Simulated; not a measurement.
All numbers below come from DFT PBE, scalar-relativistic, plane waves, PAW, and for the lanthanide a 4f-in-core norm-conserving potential. Settings: cutoff 690 eV, Γ-centred meshes spaced at most about 0.3 Å⁻¹, and about 0.25 Å⁻¹ or finer for metals (2π included), Gaussian smearing. Collinear spin in cells that started with moments and kept them past the coarse steps, no spin elsewhere.

These are static total energies at zero pressure.

Two forms of SmNbS3 were relaxed alike.

A. (site moments under 0.1 μB)

```cif
data_structure
_symmetry_space_group_name_H-M 'P4mm'
_symmetry_Int_Tables_number 99
_cell_length_a 4.8399
_cell_length_b 4.8399
_cell_length_c 4.9522
_cell_angle_alpha 90.000
_cell_angle_beta 90.000
_cell_angle_gamma 90.000
_cell_volume 116.00
loop_
_atom_site_label
_atom_site_type_symbol
_atom_site_symmetry_multiplicity
_atom_site_Wyckoff_symbol
_atom_site_fract_x
_atom_site_fract_y
_atom_site_fract_z
_atom_site_occupancy
Sm1 Sm 1 b 0.50000 0.50000 0.83654 1
Nb1 Nb 1 a 0.00000 0.00000 0.56472 1
S1 S 2 c 0.00000 0.50000 0.55024 1
S2 S 1 a 0.00000 0.00000 0.05996 1
```

B. (site moments under 0.1 μB)

```cif
data_structure
_symmetry_space_group_name_H-M 'Pm-3m'
_symmetry_Int_Tables_number 221
_cell_length_a 4.7705
_cell_length_b 4.7705
_cell_length_c 4.7705
_cell_angle_alpha 90.000
_cell_angle_beta 90.000
_cell_angle_gamma 90.000
_cell_volume 108.57
loop_
_atom_site_label
_atom_site_type_symbol
_atom_site_symmetry_multiplicity
_atom_site_Wyckoff_symbol
_atom_site_fract_x
_atom_site_fract_y
_atom_site_fract_z
_atom_site_occupancy
Sm1 Sm 1 b 0.50000 0.50000 0.50000 1
Nb1 Nb 1 a 0.00000 0.00000 0.00000 1
S1 S 3 d 0.00000 0.50000 0.00000 1
```

**Question.** Which is lower in energy, and by how much?

**Answer.** A is lower, by 131 meV/atom. A has space group P4mm (No. 99), 23.2 Å³/atom and no gap on its mesh; B has the cubic perovskite type, space group Pm-3m (No. 221), 21.7 Å³/atom and no gap. Counting S atoms around Nb and Sm (those within 1.25 times the shortest such distance or 1.15 times the sum of covalent radii, 1.27 where that leaves under three), A has Sm 4, Nb 6 and B has Sm 12, Nb 6. The lower one is the more open, so pressure narrows the difference. In A, Sm is surrounded by 4 S at 2.80 Å, 4 S at 3.60 Å and 4 Nb at 3.68 Å; Nb has 6 S at 2.42–2.50 Å and 4 Sm at 3.68 Å; S on a site of symmetry 2mm is surrounded by 2 Nb at 2.42 Å and 2 Sm at 2.80 Å; 1 more site not described. In B, Sm has 12 S at 3.37 Å; Nb is surrounded by 6 S at 2.39 Å; around S lie 2 Nb at 2.39 Å, 4 Sm at 3.37 Å and 8 S at 3.37 Å. Both come from invented guesses.

Cells relaxed within their symmetry can be saddle points.

The lanthanide is trivalent by construction, without f bands, f moments or other valences.

Run times: of two of the runs behind this (PBE cell relaxation; inputs of 5 atoms), the shorter needed 2.6 min of wall time and the longer 12 min, on one thread of Intel Xeon at 2.7 GHz. Launch command: `dft run input.yaml --threads 1 --pin off --max-ram 2560MiB --backend cpu --events-out ev --progress --plain --runs-dir out`. The hosts were shared, and the program was a development build.
